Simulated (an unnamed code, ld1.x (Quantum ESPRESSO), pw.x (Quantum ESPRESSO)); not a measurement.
# Pt: does the TM potential hold in the solid?

- Element: Pt (Z = 78)
- Generator: ld1.x (Quantum ESPRESSO) 7.5
- Type: norm-conserving Troullier–Martins (Kleinman–Bylander form)
- Functional: LDA (PW92)
- Relativity: scalar-relativistic
- Frozen core: [Xe] 4f14
- Valence charge: 10
- Reference configuration: 5d9 6s0.5 6p0 (charge +0.5)
- Partial waves: 6s (bound): rc 1.70 bohr; 5d (bound): rc 2.35 bohr; 6p (bound, empty): rc 2.70 bohr
- Local potential: the p channel
- Core correction: none

Atomic tests: cutoffs needed: 40 Ry and 70 Ry (the cutoffs (Ry, on a coarse ladder) from which the occupation-weighted sum of valence levels, in a spherical-Bessel basis at the reference potential, stays within 10 and 1 mRy of its value at 400 Ry); ghost test: no extra level below or beside the all-electron valence levels (s, d, p, f tested) (spherical-Bessel basis up to 400 Ry, 20 bohr box); largest excitation error: -1083 meV (all-electron minus pseudo) for 5d6 6s0 6p0, out of 7 test configurations.

Crystal test: diamond Pt in pw.x 7.5, no spin, 8³ k-points, Fermi–Dirac smearing 0.01 Ry, cutoffs 85/340 Ry. The reference is all-electron LAPW (unnamed code) with the same functional, mesh and smearing; V0 and B0 come from Birch–Murnaghan fits to the pressures at five volumes. Errors are pseudo minus all-electron; Δ is the rms difference of the E(V) curves that follow from these fits, minima aligned, over ±6 % about the mean V0. Mesh and smearing are coarse, so the numbers serve the comparison and aren't converged zero-temperature values; the lattice is a test structure that the element need not adopt.

```tsv
V (Å³/atom)	P all-electron (GPa)	P pseudo (GPa)
21.428	8.59	32.50
21.992	3.94	25.34
22.556	-0.03	19.17
23.120	-3.41	13.86
23.684	-6.28	9.28
```

All-electron: a0 = 5.651 Å (V0 = 22.55 Å³/atom), B0 = 146.4 GPa.

Pseudopotential: mean pressure error (GPa): +19.46. The pressure does not cross zero within the volumes sampled, so no fit is given. The largest radius (2.70 bohr) exceeds half the bond length (2.31 bohr), so the spheres overlap, which is one possible source of error among others. This is a poor potential for the solid.

Problem. At the middle volume, how do free energy and pressure move when the wave cutoff is lowered (ecutrho kept at four times it)?

Solution.

```json
{"cutoff (Ry)": "38", "shift of F (meV/atom)": "+75.0", "shift of P (GPa)": "-2.37"}
{"cutoff (Ry)": "51", "shift of F (meV/atom)": "+43.5", "shift of P (GPa)": "+0.09"}
{"cutoff (Ry)": "68", "shift of F (meV/atom)": "+19.4", "shift of P (GPa)": "-0.47"}
```

The 8 pw.x runs together took about 1.7 min on one core of a shared server CPU.
